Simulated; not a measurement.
Equation of state of osmium, omega (AlB2-type)

Method: DFT, PBEsol, plane waves (420 eV) with PAW, scalar-relativistic. The PAW files were generated under PBE, with cores re-solved for the functional.

The cell is scaled uniformly from the relaxed one, with fractional coordinates and shape fixed. Energies are extrapolated to zero smearing, pressures are those at the given smearing. Magnetic state: spin not included.

```csv
V (Å³/atom),E − E₀ (meV/atom),P (GPa)
12.564,326.8,69.48
13.135,132.9,40.88
13.706,30.1,18.10
14.277,-0.1,-0.04
14.848,27.6,-14.45
15.419,101.2,-25.88
15.990,211.1,-34.88
```

(1) Fit a third-order Birch-Murnaghan equation.

## Answers

(1) V₀ = 14.27 Å³/atom, B₀ = 404 GPa, B₀′ = 4.7.

Time and hardware: 7 timed runs behind this (PBEsol equation of state) took 1.4 to 2.5 s of wall time each (median 1.4 s), on 2 threads of Intel Xeon 6975P-C (Granite Rapids). Shared hosts; development build.
